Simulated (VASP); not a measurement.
Here is a VASP 6.6.1 calculation.

File INCAR:

```
SYSTEM = HgSe
  ALGO = Normal
  EDIFF = 1E-6
  ENCUT = 520
  ISIF = 2
  ISMEAR = 0
  LASPH = .True.
  LCHARG = .False.
  LREAL = .False.
  LWAVE = .False.
  NBANDS = 16
  NELM = 80
  PREC = Accurate
  SIGMA = 0.05
```

KPOINTS

```
k-points
0
Gamma
  6 6 6
  0 0 0
```

File POSCAR:

```
HgSe
1.0
    3.6373066959      0.0000000000      0.0000000000
    0.0000000000      3.6373066959      0.0000000000
    0.0000000000      0.0000000000      3.6373066959
Hg Se
1 1
Direct
    0.0000000000      0.0000000000      0.0000000000
    0.5000000000      0.5000000000      0.5000000000
```

Potentials or basis: VASP PAW LDA potentials, release 64 (Hg, Se).

Command:

```bash
$ cat potpaw_LDA.64/Hg/POTCAR potpaw_LDA.64/Se/POTCAR > POTCAR
$ mpirun -np 1 vasp_std > vasp.out
```

**Question.** What does it give for the band gap on the k mesh?

**Answer.** None (metal or under the smearing width).

**Question.** What does it give for the pressure?

**Answer.** -6.9 GPa.

Spin-orbit coupling is left out, which matters for the levels of Hg.

Cost: the LDA single point behind this (2 atoms in its input) took 15 s on one MPI rank of Intel Xeon Platinum 8488C (Sapphire Rapids). The host was shared, so the time is rough.
